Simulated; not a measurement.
Input

```yaml
crystal:
  lattice:
    - [0.0, 1.7991902402, 1.7991902402]
    - [1.7991902402, 0.0, 1.7991902402]
    - [1.7991902402, 1.7991902402, 0.0]
  atoms:
    - { symbol: Cr, position: [0.0, 0.0, 0.0] }
hamiltonian:
  xc: r2scan
  pseudopotentials:
    kind: paw
    paw:
      Cr: "pseudopotentials/Cr.paw"
basis:
  ecutwfc: 500
  fft_grid_basis: typed
kpoints:
  mp_grid: { grid: [25, 25, 25], shift: [0, 0, 0] }
magnetization:
  spin_polarized: false
scf:
  occupations: { method: fermi_dirac, width: 0.1 }
```

and its output:

```
Engine: dft, x86_64-unknown-linux-gnu
Pseudopotentials: kind: paw
Pseudopotential: Cr, paw, valence charge 14, recommended cutoff 500 eV (meta_gga) 
Functional definition: r2SCAN
  parameter k0 = 0.174
  parameter k1 = 0.065
  parameter a1 = 4.9479
  exchange = r2scan_x(k0 = k0, k1 = k1, a1 = a1)
  correlation = r2scan_c
Crystal: 1 atoms, lattice volume = 11.648 Å³
Basis set: ecut = 500 eV, 307 PW (Γ), exchange–correlation on 80×80×80 points (64 copies of the dense FFT grid, shifted against one another)
Bands: 11, of which v1, the nominal top of the filled ones, is band 7 counted from 1 (6 counted from 0)
Symmetry: 48 space group operations
Space group: Fm-3m (ITA 225), of the structure as read, at distance tolerance 2.3e-5 Å
k-points: 455 of 15625
Non-local potential: Cr, projectors of the file, l = 0: 3, l = 1: 2, l = 2: 3, l = 3: 1
PAW form: soft (Blöchl's): semilocal exchange-correlation on the pseudo side does not see the compensation charge
PAW frozen core: Cr, regenerated for the run's functional (the file was generated under x = pbe(κ = 0.804, μ = 0.2195149727645171), c = pbe(β = 0.06672455060314922))
PAW one-centre angular grid: Cr, 590 points (default); XC on 160 Gauss nodes
Initial density: superposition of atomic densities (neutral atoms: chi_scale 0, normalization atom), corrected by the library's trained network
Initial wavefunctions: pseudopotential atomic-orbital guess
Functional: x = r2scan, c = r2scan; τ floored in thin density (d = 2e-4 eV/Å³)
SCF iter   1: F=—  HF=-3382.020782 eV  |F-HF|=—  |Δ(HF+E_count)|=         —  Δρ=1.14e-2  dr2=1.02e-2  dr2_τ=7.95e-3  ethr=1.77e-3  ⟨swp⟩=4.1  Hψ=24336  notcnv=0
SCF iter   2: F=—  HF=-3382.019670 eV  |F-HF|=—  |Δ(HF+E_count)|=   1.11e-3  Δρ=8.37e-3  dr2=5.38e-3  dr2_τ=2.74e-4  ethr=7.31e-5  ⟨swp⟩=2.5  Hψ=13268  notcnv=0
SCF iter   3: F=—  HF=-3382.018484 eV  |F-HF|=—  |Δ(HF+E_count)|=   1.19e-3  Δρ=1.96e-3  dr2=1.05e-4  dr2_τ=8.28e-5  ethr=3.84e-5  ⟨swp⟩=2.4  Hψ=7950  notcnv=0
SCF iter   4: F=—  HF=-3382.018670 eV  |F-HF|=—  |Δ(HF+E_count)|=   1.85e-4  Δρ=1.37e-4  dr2=1.10e-6  dr2_τ=4.93e-7  ethr=7.52e-7  ⟨swp⟩=2.8  Hψ=7989  notcnv=0
SCF iter   5: F=—  HF=-3382.018673 eV  |F-HF|=—  |Δ(HF+E_count)|=   2.89e-6  Δρ=4.28e-5  dr2=1.05e-7  dr2_τ=8.03e-9  ethr=7.86e-9  ⟨swp⟩=2.5  Hψ=8377  notcnv=0
SCF iter   6: F=-3382.018673 eV  HF=-3382.018673 eV  |F-HF|=4.37e-10  |Δ(HF+E_count)|=   2.36e-8  Δρ=6.66e-6  dr2=1.59e-9  dr2_τ=1.91e-10  ethr=7.14e-10  ⟨swp⟩=2.0  Hψ=10065  notcnv=0
SCF 1 converged in 6 iterations: F = -3382.018673 eV  dr2 = 1.59e-9
SCF converged after 6 iterations
Free energy (F): -3382.018673 eV
Harris-Foulkes:  -3382.018673 eV  (|F-HF|=4.37e-10)
Internal energy: -3381.965353 eV  (E = F + TS)
E sigma→0 (E₀):  -3381.992013 eV
Entropy (-TS):   -0.053319 eV (-53.319 meV/atom)
Fermi energy:    18.926556 eV
--- Per-component energies (eV) ---
  E_band       = -162.698352
  E_kinetic    = 343.834335
  E_local      = -1182.095205  (includes V_loc(G=0)·N_el)
  E_nonlocal   = 79.094560
  E_hartree    = 515.715904
  E_xc         = -137.876375
  E_vxc        = -200.679208  (∫ρ·V_xc dr)
  E_paw        = -1202.335872  (= ΣΔE_a)
  E_vpaw       = -246.971910  (= ΣTr[D̂ρ^β])
  E_aug_tail   = 0.000187  (compensation charges beyond the density's cutoff)
  E_vtau       = 12.685701  (kinetic-family band-sum trace: ∫τ·v_τ [+ j·A + Jᵃ·Aᵃ] dr)
  E_ewald      = -1798.030559
  E_core_change = -0.272327  (= ΣΔE_core)
  E_smearing   = -0.053319  (= −TS)
  E_closure    = 0.000000  (closes the sum)
  Σ components = -3382.018673   (vs F -3382.018673, Δ=0.00e0)
```

Command:

```sh
dft run input.yaml --threads 1 --pin off --max-ram 3584MiB --backend cpu --events-out ev --progress --plain --runs-dir out
```

On 1 thread of Intel(R) Xeon(R) Platinum 8259CL CPU @ 2.50GHz (Skylake/Cascade Lake) (shared host) this took about 7.2 s of wall time and 7.2 s of CPU time.
